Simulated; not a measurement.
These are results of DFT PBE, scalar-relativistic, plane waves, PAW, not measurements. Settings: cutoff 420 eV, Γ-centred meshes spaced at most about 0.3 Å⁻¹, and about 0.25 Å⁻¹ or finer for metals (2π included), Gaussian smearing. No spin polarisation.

Each guess is relaxed in cell and atoms at zero pressure, on a coarse mesh first where it starts far from rest and then on a converged one. The steps can't lower the symmetry of the start, but it can rise. Energies are static (0 K, no zero-point motion).

Two unrelaxed guesses for LiZr₂N₂:

A.

```
Li Zr N
1.0
     3.53778   -3.58570    0.00000
     3.53778    3.58570    0.00000
     0.00000    0.00000    3.42556
Li Zr N
1 2 2
Direct
  0.00000 0.00000 0.00000
  0.22600 0.22600 0.50000
  0.77400 0.77400 0.50000
  0.75000 0.25000 0.00000
  0.25000 0.75000 0.00000
```

B.

```
Li Zr N
1.0
     3.36694    0.00000    0.00000
    -1.68347    2.91586    0.00000
     0.00000    0.00000    5.85642
Li Zr N
1 2 2
Cartesian
  0.0000 0.0000 0.0000
  1.6835 0.9719 4.1987
  0.0000 1.9439 1.6577
  1.6835 0.9719 2.1723
  0.0000 1.9439 3.6842
```

**Question.** Do they relax into the same structure? If not, which is lower?

**Answer.** No. B ends lower, by 0.81 eV/atom. A: Cmmm at 17.4 Å³/atom → Cmmm at 17.2 Å³/atom; B: P-3m1 at 11.5 Å³/atom → P-3m1 at 18.7 Å³/atom. Counting N atoms around Li and Zr (those within 1.25 times the shortest such distance or 1.15 times the sum of covalent radii; the shortest distance is added where it is long for a bond), the end of A has Li 2, Zr 4 and the end of B has Li 6 from 3.8 Å, Zr 4. End of A. Conventional cell: a = 6.017 Å, b = 9.898 Å, c = 2.893 Å. Li is surrounded by 2 N at 1.89 Å; Zr is surrounded by 4 N at 2.25 Å, 1 Zr at 2.64 Å and 2 Zr at 2.89 Å; around N lie 1 Li at 1.89 Å, 1 N at 2.23 Å and 4 Zr at 2.25 Å. End of B. Conventional cell: a = 3.609 Å, c = 8.290 Å. Li has 6 Zr at 3.55 Å, 6 Li at 3.61 Å and 6 N at 3.84 Å; around Zr lie 4 N at 2.11–2.19 Å, 3 Zr at 3.28 Å and 3 Li at 3.55 Å; N has 4 Zr at 2.11–2.19 Å, 3 N at 2.78 Å, 6 N at 3.61 Å and 3 Li at 3.84 Å.

Ends held by symmetry can be saddle points. Neither end is the lowest form computed: that has space group R-3m (No. 166) and lies 100 meV/atom below the better end. A magnetic state wasn't ruled out in cells without spin, among them P-3m1, Cmmm. Some structure types and database cells were kept out of the candidates from the start, so a known form may be missing.
